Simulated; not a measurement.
Method: DFT PBE, scalar-relativistic, plane waves, PAW. Settings: cutoff 420 eV, Γ-centred meshes spaced at most about 0.3 Å⁻¹, and about 0.25 Å⁻¹ or finer for metals (2π included), Gaussian smearing. No spin polarisation.

Formation energies are uncorrected and refer to the elements' standard structures at the same level (N₂ as a molecule).

Temperature and zero-point effects are left out. Only the structures computed here compete, so a lower one can exist. The zero gap may come from the functional, which often closes small gaps. The reference form of As is held partly by dispersion forces, which this level lacks.

A search for Ga4AsN3 gave 5 distinct relaxed structures. Coordination counts As or N atoms around Ga (for each partner element, those within 1.25 times its shortest distance or 1.15 times the sum of covalent radii, where it is the nearest in units of that sum or under 1.3; a plus sign parts groups by distance over the sum of covalent radii; the shortest distance is added where it exceeds 1.18 times the sum of covalent radii; a slash parts the counts of unlike sites). Cells relaxed within their symmetry can be saddle points.

Q: Which structure of Ga4AsN3 came out lowest?

A: The one with As and N ordered on zinc blende sites, space group P-4m2 (No. 115), reached from: As and N ordered on zinc blende sites. It has a = 3.424 Å, c = 9.706 Å, 14.2 Å³/atom, no gap on the mesh. Around Ga on its first site lie 4 N at 2.01–2.02 Å; around Ga on its second site lie 2 N at 2.02 Å and 2 As at 2.38 Å; As is surrounded by 4 Ga at 2.38 Å; N on a site of symmetry 2mm is surrounded by 4 Ga at 2.02 Å; 1 more site not described. Its energy over the elements is −0.19 eV/atom. It lies below the elements, which doesn't yet make it stable against other compounds or structures. An observed structure of this formula, if there is one, may be missing.

Space group P-4m2 (No. 115). a = 3.424 Å, b = 3.424 Å, c = 9.706 Å, α = 90.00°, β = 90.00°, γ = 90.00°
```
atom  site  symmetry       x       y       z
  Ga    2g      2mm.  0.5000  0.0000  0.8909
  Ga    2g      2mm.  0.5000  0.0000  0.3299
  As    1c      -4m2  0.5000  0.5000  0.5000
   N    2e      2mm.  0.0000  0.0000  0.2186
   N    1b      -4m2  0.5000  0.5000  0.0000
```

Q: How much higher is the P4/mmm structure with 12.7 Å³/atom and coordination Ga 4/2+4 (reached from: As and N ordered on rock salt sites)?

A: 0.56 eV/atom. It has no gap on its mesh.

Q: How much higher is the Pm-3m structure with 12.6 Å³/atom and coordination Ga 2+4/6 from 2.3 Å (reached from: As and N ordered on rock salt sites)?

A: 0.73 eV/atom. It has no gap on its mesh.

Some structure types and database cells were kept out of the candidates from the start, so a known form may be missing.
